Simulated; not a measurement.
ScPt3: single run

Run with:

```bash
dft run input.yaml --threads 1 --pin off --max-ram 2560MiB --backend cpu --events-out ev --progress --plain --runs-dir out
```

The input file (plane waves):

```yaml
crystal:
  lattice:
    - [4.038679, 0.0, 0.0]
    - [0.0, 4.038679, 0.0]
    - [0.0, 0.0, 4.038679]
  atoms:
    - { symbol: Pt, position: [0.0, 0.5, 0.5] }
    - { symbol: Pt, position: [0.5, 0.0, 0.5] }
    - { symbol: Pt, position: [0.5, 0.5, 0.0] }
    - { symbol: Sc, position: [0.0, 0.0, 0.0] }
  symmetry: { tolerance: 0.0003 }
kpoints:
  mp_grid: { grid: [5, 5, 5], shift: [0, 0, 0] }
magnetization:
  spin_polarized: false
scf:
  occupations: { method: gaussian, width: 0.0161 }
  mixing: { preconditioner: kerker_dos }
hamiltonian:
  pseudopotentials: { kind: paw }
  xc: r2scan
basis:
  ecutwfc: 500
output:
  forces: true
  stress: true
  eigenvalues: true
```

Origin of the cell: a known structure type with other elements, at an estimated volume, so it need not be a known compound.

Output (shortened):

```
Pseudopotentials: kind: paw
Pseudopotential: Pt, paw, valence charge 18, recommended cutoff 500 eV (meta_gga), Pt.paw
Pseudopotential: Sc, paw, valence charge 11, recommended cutoff 500 eV (meta_gga), Sc.paw
Functional definition: r2SCAN
  exchange = r2scan_x(k0 = k0, k1 = k1, a1 = a1)
  correlation = r2scan_c
Crystal: 4 atoms, lattice volume = 65.875 Å³
Basis set: ecut = 500 eV, 1743 PW (Γ), exchange–correlation on 120×120×120 points (64 copies of the dense FFT grid, shifted against one another)
Bands: 39, of which v1, the nominal top of the filled ones, is band 33 counted from 1 (32 counted from 0)
Symmetry: 48 space group operations
Space group: Pm-3m (ITA 221), of the structure as read, at distance tolerance 1.2e-3 Å
[… 7 lines left out …]
Initial density: superposition of atomic densities (neutral atoms: chi_scale 0, normalization atom), corrected by the library's trained network
Functional: x = r2scan, c = r2scan; τ floored in thin density (d = 2e-4 eV/Å³)
SCF iter   1: F=—  HF=-39755.453705 eV  Δρ=2.40e-2  dr2=5.94e-1  dr2_τ=5.73e-2
SCF iter   2: F=—  HF=-39755.417518 eV  Δρ=1.09e-2  dr2=1.47e-1  dr2_τ=7.04e-3  defer=13
SCF iter   3: F=—  HF=-39755.399414 eV  Δρ=3.07e-3  dr2=4.97e-3  dr2_τ=7.17e-4  defer=3
SCF iter   4: F=—  HF=-39755.401675 eV  Δρ=9.93e-4  dr2=1.24e-3  dr2_τ=3.54e-5  defer=3
SCF iter   5: F=—  HF=-39755.401817 eV  Δρ=4.18e-4  dr2=1.96e-4  dr2_τ=1.46e-5  defer=3
SCF iter   6: F=—  HF=-39755.401856 eV  Δρ=1.18e-4  dr2=5.97e-6  dr2_τ=5.58e-7  defer=3
SCF iter   7: F=—  HF=-39755.401867 eV  Δρ=4.46e-5  dr2=1.49e-6  dr2_τ=5.25e-8  defer=3
SCF iter   8: F=—  HF=-39755.401867 eV  Δρ=1.45e-5  dr2=2.58e-7  dr2_τ=6.83e-9  defer=3
SCF iter   9: F=-39755.401867 eV  HF=-39755.401867 eV  Δρ=4.88e-6  dr2=2.02e-8  dr2_τ=6.74e-10
SCF 1 converged in 9 iterations: F = -39755.401867 eV  dr2 = 2.02e-8
SCF converged after 9 iterations
Free energy (F): -39755.401867 eV
Harris-Foulkes:  -39755.401867 eV  (|F-HF|=2.18e-9)
Internal energy: -39755.401293 eV  (E = F + TS)
E sigma→0 (E₀):  -39755.401580 eV
Entropy (-TS):   -0.000574 eV (-0.144 meV/atom)
Fermi energy:    19.218482 eV
--- Per-component energies (eV) ---
  E_band       = -710.938706
  E_kinetic    = 2175.986739
  E_local      = -5681.885587  (includes V_loc(G=0)·N_el)
  E_nonlocal   = 683.709150
  E_hartree    = 2104.659299
  E_xc         = -853.054605
  E_vxc        = -1158.845448  (∫ρ·V_xc dr)
  E_paw        = -29402.889621  (= ΣΔE_a)
  E_vpaw       = -1014.210786  (= ΣTr[D̂ρ^β])
  E_aug_tail   = 0.000457  (compensation charges beyond the density's cutoff)
  E_vtau       = 74.989426  (kinetic-family band-sum trace: ∫τ·v_τ [+ j·A + Jᵃ·Aᵃ] dr)
  E_ewald      = -8780.994149
  E_core_change = -0.932975  (= ΣΔE_core)
  E_smearing   = -0.000574  (= −TS)
  Σ components = -39755.401867   (vs F -39755.401867, Δ=0.00e0)
--- Forces (eV/Å), atoms counted from 1 ---
  atom   1  Pt     0.000000     0.000000     0.000000
  atom   2  Pt     0.000000    -0.000000    -0.000000
  atom   3  Pt     0.000000    -0.000000    -0.000000
  atom   4  Sc    -0.000000     0.000000     0.000000
  max |Σ_I F_I| component: 0.0 eV/Å
--- Stress (GPa, compression-positive) ---
       -8.214066       0.000000      -0.000000
        0.000000      -8.214066       0.000000
        0.000000       0.000000      -8.214066
  P = ⅓ Tr σ = -8.2141 GPa (-82.141 kbar)
```

Caveats: no moments, though an odd count or open d shells may carry them; no spin-orbit coupling, though heavy elements are present; the k mesh is coarse if the cell is a metal.

Time: 3.5 s on 1 thread of Arm Neoverse V2, on a shared host, peak memory 0.44 GiB, from the program's own first density.
